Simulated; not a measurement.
Theory: DFT PBE, scalar-relativistic, plane waves, PAW. Several structures of Lu2AlN3 were relaxed, and the powder pattern of one of them was computed from 10° to 70° in 2θ (λ = 1.5406 Å; lines under 1 % are left out).

Cu Kα1 powder pattern (kinematic, no thermal factors).
```json
{"2θ (°)": "17.85", "relative intensity": "1"}
{"2θ (°)": "20.36", "relative intensity": "100"}
{"2θ (°)": "25.89", "relative intensity": "49"}
{"2θ (°)": "29.54", "relative intensity": "29"}
{"2θ (°)": "31.62", "relative intensity": "3"}
{"2θ (°)": "33.15", "relative intensity": "65"}
{"2θ (°)": "36.14", "relative intensity": "61"}
{"2θ (°)": "39.68", "relative intensity": "53"}
{"2θ (°)": "41.40", "relative intensity": "25"}
{"2θ (°)": "44.99", "relative intensity": "62"}
{"2θ (°)": "49.47", "relative intensity": "20"}
{"2θ (°)": "51.67", "relative intensity": "15"}
{"2θ (°)": "53.23", "relative intensity": "13"}
{"2θ (°)": "57.57", "relative intensity": "13"}
{"2θ (°)": "58.68", "relative intensity": "31"}
{"2θ (°)": "61.31", "relative intensity": "8"}
{"2θ (°)": "62.05", "relative intensity": "8"}
{"2θ (°)": "64.03", "relative intensity": "4"}
{"2θ (°)": "65.32", "relative intensity": "9"}
{"2θ (°)": "66.03", "relative intensity": "22"}
{"2θ (°)": "67.69", "relative intensity": "7"}
{"2θ (°)": "69.58", "relative intensity": "10"}
```

**Question.** Which structure gives it?
A.

Space group Cmmm (No. 65). a = 6.043 Å, b = 8.718 Å, c = 3.439 Å, α = 90.00°, β = 90.00°, γ = 90.00°
| atom | site | symmetry | x | y | z |
| --- | --- | --- | --- | --- | --- |
| Lu | 4f | ..2/m | 0.2500 | 0.7500 | 0.5000 |
| Al | 2a | mmm | 0.0000 | 0.0000 | 0.0000 |
| N | 4i | m2m | 0.5000 | 0.7018 | 0.0000 |
| N | 2c | mmm | 0.5000 | 0.0000 | 0.5000 |

B.

Space group P-6m2 (No. 187). a = 3.318 Å, b = 3.318 Å, c = 8.731 Å, α = 90.00°, β = 90.00°, γ = 120.00°
```
atom  site  symmetry       x       y       z
  Lu    2i       3m. 0.6667  0.3333  0.3323
  Al    1a      -6m2  0.0000  0.0000  0.0000
   N    2i       3m. 0.6667  0.3333  0.9116
   N    1d      -6m2  0.3333  0.6667  0.5000
```

C.

Space group R-3m:H (No. 166). a = 5.712 Å, b = 5.712 Å, c = 8.420 Å, α = 90.00°, β = 90.00°, γ = 120.00°
```json
{"atom": "Lu", "site": "6c", "symmetry": "3m", "x": "0.3333", "y": "0.6667", "z": "0.3423"}
{"atom": "Al", "site": "3a", "symmetry": "-3m", "x": "0.0000", "y": "0.0000", "z": "0.0000"}
{"atom": "N", "site": "9d", "symmetry": ".2/m", "x": "0.8333", "y": "0.1667", "z": "0.1667"}
```

**Answer.** A. Its strongest line, at 2θ = 20.36°, has d = λ/(2 sin θ) = 4.359 Å and is the (0 2 0) reflection of the conventional Cmmm cell with a = 6.043 Å, b = 8.718 Å, c = 3.439 Å. The others have their strongest lines at 31.1° (B); 31.3° (C).

The cells needn't be stable.
